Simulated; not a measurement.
Method: DFT PBE, scalar-relativistic, plane waves, PAW, and for the lanthanide a 4f-in-core norm-conserving potential. Each cell gets a short relaxation within its symmetry: 770 eV, a coarse mesh through Γ, smearing of 0.2 eV, at most 16 steps to 0.08 eV/Å and 0.8 GPa. No spin polarisation. Energies are free energies per atom, good to about 0.1 eV/atom between metallic cells, end volumes are rough, and groups of ends are read at 0.1 Å.

These relaxed cells of RbEr₃ both derive from the fcc lattice, more or less distorted, and differ in how Rb and Er are arranged on its sites.

Cell 1.

```
CELL_PARAMETERS angstrom
5.23711 0.00000 0.00000
0.00000 5.23711 0.00000
0.00000 0.00000 5.23711
ATOMIC_POSITIONS crystal
Rb 0.00000 0.00000 0.00000
Er 0.50000 0.50000 0.00000
Er 0.50000 0.00000 0.50000
Er 0.00000 0.50000 0.50000
```

Cell 2.

```
CELL_PARAMETERS angstrom
3.64190 0.00000 0.00000
0.00000 3.64190 0.00000
0.00000 0.00000 11.63227
ATOMIC_POSITIONS crystal
Rb 0.00000 0.00000 0.00000
Er 0.50000 0.50000 0.69119
Er 0.00000 0.00000 0.50000
Er 0.50000 0.50000 0.30881
```

Question: Which ordering is lower in energy, and by how much?

Answer: Cell 2 (P4/mmm) is lower; cell 1 (Pm-3m) lies about 0.37 eV/atom higher. Cell 2, 38.6 Å³/atom: Rb has 4 Rb at 3.64 Å and 8 Er at 4.42 Å; around Er on a site of symmetry 4mm lie 4 Er at 3.40 Å, 4 Er at 3.64 Å and 4 Rb at 4.42 Å; around Er on a site of symmetry 4/mmm lie 8 Er at 3.40 Å and 4 Er at 3.64 Å. Cell 1, 35.9 Å³/atom: Rb is surrounded by 12 Er at 3.70 Å; Er has 4 Rb at 3.70 Å and 8 Er at 3.70 Å.

Cells relaxed within their symmetry can be saddle points. Other orderings may lie lower.

The lanthanide is trivalent by construction, without f bands, f moments or other valences.

Of two of the runs behind this (PBE cell relaxation; inputs of 4 atoms), the shorter needed 24 s of wall time and the longer 64 s, on one thread of Arm Neoverse V1. Launch command: `dft run input.yaml --threads 1 --pin off --max-ram 2816MiB --backend cpu --events-out ev --progress --plain --runs-dir out`. The hosts were shared, so the times are rough. The program was a development build.
